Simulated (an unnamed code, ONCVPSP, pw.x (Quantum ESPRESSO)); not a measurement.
**What a changed setting does to a pw.x run (fcc Ta)**

Potential: optimised norm-conserving Vanderbilt (ONCV), ONCVPSP 4.0.1.1 (patched build), PBE; core [Kr] 4d10 4f14, reference 5s2 5p6 5d3 6s2; waves: 5s+6s: rc 1.75 bohr, ncon 3, nbas 7, qcut 6.1 1/bohr, 2 projectors; 5p: rc 1.75 bohr, ncon 4, nbas 8, qcut 7.1 1/bohr, 2 projectors, debl 3.8 Ha; 5d: rc 1.75 bohr, ncon 5, nbas 9, qcut 9.3 1/bohr, local; local part: the d channel; core correction: Teter function, fcfact 4, rcfact 1.

The reference run (k-mesh 13³, cutoffs 65/260 Ry, Fermi–Dirac 0.01 Ry, mixing_beta 0.4, conv_thr 1e-9, no spin) gives -2.49 GPa at 18.931 Å³/atom, where all-electron LAPW gives -0.85 GPa. This run, with its own iteration cap, changes tot_charge to 3, a wrong or extreme entry chosen on purpose.

```
&control
  calculation='scf', prefix='x', pseudo_dir='./', outdir='./tmp', tstress=.true., disk_io='none'
/
&system
  ibrav=0, nat=1, ntyp=1, ecutwfc=65, ecutrho=260, nbnd=14,
  occupations='smearing', smearing='fd', degauss=0.01, tot_charge=3
/
&electrons
  conv_thr=1e-09, mixing_beta=0.4, electron_maxstep=70
/
ATOMIC_SPECIES
Ta 1.0 Ta.UPF
CELL_PARAMETERS angstrom
  0.00000000 2.11534489 2.11534489
  2.11534489 0.00000000 2.11534489
  2.11534489 2.11534489 0.00000000
ATOMIC_POSITIONS crystal
Ta 0.0000 0.0000 0.0000
K_POINTS automatic
13 13 13 0 0 0
```

```bash
pw.x < Ta.scf.in > Ta.scf.out
```

Problem. How does the run end?

Solution. It converges in 7 iterations; the free energy moves by -51.65 eV/atom and the pressure by -488.85 GPa. The cell is charged against a uniform background, so energy and pressure depend on the zero of the potential and are not those of the crystal.

```
Message from routine setup:
     using ibrav=0 with symmetry is DISCOURAGED, use correct ibrav instead
     lattice parameter (alat)  =       5.6532  a.u.
     unit-cell volume          =     127.7527 (a.u.)^3
     number of electrons       =        10.00
     number of Kohn-Sham states=           14
     kinetic-energy cutoff     =      65.0000  Ry
     charge density cutoff     =     260.0000  Ry
     scf convergence threshold =      1.0E-09
     Exchange-correlation= PBE
     number of k points=    84  Fermi-Dirac smearing, width (Ry)=  0.0100
     iteration #  1     ecut=    65.00 Ry     beta= 0.40
     total energy              =    -124.98743354 Ry
     estimated scf accuracy    <       1.22481625 Ry
     iteration #  2     ecut=    65.00 Ry     beta= 0.40
     total energy              =    -124.92942668 Ry
     estimated scf accuracy    <       0.19456573 Ry
     iteration #  3     ecut=    65.00 Ry     beta= 0.40
     total energy              =    -124.96374130 Ry
     estimated scf accuracy    <       0.00032160 Ry
     iteration #  4     ecut=    65.00 Ry     beta= 0.40
     total energy              =    -124.96383558 Ry
     estimated scf accuracy    <       0.00009489 Ry
     iteration #  5     ecut=    65.00 Ry     beta= 0.40
     total energy              =    -124.96384396 Ry
     estimated scf accuracy    <       0.00000086 Ry
     iteration #  6     ecut=    65.00 Ry     beta= 0.40
     total energy              =    -124.96384379 Ry
     estimated scf accuracy    <       0.00000054 Ry
     iteration #  7     ecut=    65.00 Ry     beta= 0.40
     the Fermi energy is    16.6638 ev
!    total energy              =    -124.96384382 Ry
     estimated scf accuracy    <          2.9E-10 Ry
     smearing contrib. (-TS)   =      -0.00489354 Ry
     The total energy is F=E-TS. E is the sum of the following terms:
     one-electron contribution =     -26.98933203 Ry
     hartree contribution      =      14.68260519 Ry
     xc contribution           =     -15.73456083 Ry
     ewald contribution        =     -96.91766261 Ry
     convergence has been achieved in   7 iterations
          total   stress  (Ry/bohr**3)                   (kbar)     P=    -4913.40
     Message from routine punch:
     Nothing written, as per user request (disk_io='none')
```

The run took about 23 s on one core of a shared host (Neoverse-N1, 64 threads, 124 GiB, load 55).

Quantum ESPRESSO was version 7.5.
